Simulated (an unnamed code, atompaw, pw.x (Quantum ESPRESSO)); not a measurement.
**From atom to crystal: PAW (atompaw) potential for W**

W (Z = 74), PAW, made with atompaw 4.2.0.5 (LDA (PW92), scalar-relativistic). Core [Kr] 4d10 4f14, reference 5s2 5p6 5d4 6s2 6p0. Waves: 5s (bound): rc 1.70 bohr; 6s (bound): rc 3.00 bohr; 5p (bound): rc 1.80 bohr; 6p (bound, empty): rc 1.90 bohr; 5d (bound): rc 3.00 bohr; 5d channel at 0.3 Ry: rc 3.00 bohr. Local part: bessel scheme, radius 2.75 bohr. Core correction: smooth core density matched at 2.50 bohr. Augmentation charge: sinc compensation charge, radius 2.75 bohr; PAW radius 3.00 bohr; waves and projectors: custom rrkj gramschmidtortho.

Crystal test: bcc W in pw.x 7.5, no spin, 15³ k-points, Fermi–Dirac smearing 0.01 Ry, cutoffs 55/550 Ry. The reference is all-electron LAPW (unnamed code) with the same functional, mesh and smearing; V0 and B0 come from Birch–Murnaghan fits to the pressures at five volumes. Errors are pseudo minus all-electron; Δ is the rms difference of the E(V) curves that follow from these fits, minima aligned, over ±6 % about the mean V0. Mesh and smearing are coarse, so the numbers serve the comparison and aren't converged zero-temperature values; the lattice is a test structure that the element need not adopt.

All-electron: a0 = 3.136 Å (V0 = 15.41 Å³/atom), B0 = 332.7 GPa.

Task: How far does the potential miss the all-electron equation of state?

Result: mean pressure error (GPa): +9.24; a0 (Å): 3.161; a0 error (%): +0.82; B0 error (%): +4.9; Δ (meV/atom): 29.1. The largest radius (3.00 bohr) exceeds half the bond length (2.57 bohr), so the spheres overlap, which is one possible source of error among others. This is a poor potential for the solid.

```json
{"V (Å³/atom)": "14.659", "P all-electron (GPa)": "18.54", "P pseudo (GPa)": "31.01"}
{"V (Å³/atom)": "15.044", "P all-electron (GPa)": "8.50", "P pseudo (GPa)": "19.02"}
{"V (Å³/atom)": "15.430", "P all-electron (GPa)": "-0.34", "P pseudo (GPa)": "8.61"}
{"V (Å³/atom)": "15.816", "P all-electron (GPa)": "-8.12", "P pseudo (GPa)": "-0.45"}
{"V (Å³/atom)": "16.201", "P all-electron (GPa)": "-14.96", "P pseudo (GPa)": "-8.37"}
```

Task: At the middle volume, how do free energy and pressure move when the wave cutoff is lowered (ecutrho held at 550 Ry)?

Result:

```tsv
cutoff (Ry)	shift of F (meV/atom)	shift of P (GPa)
25	+648.8	-18.38
33	+116.0	-4.77
44	+13.9	-0.27
```

The run at the middle volume (120 k-points, 12 iterations) took about 15 s on one core of a shared host (Intel(R) Xeon(R) 6975P-C, 192 threads, 1512 GiB, load 37).
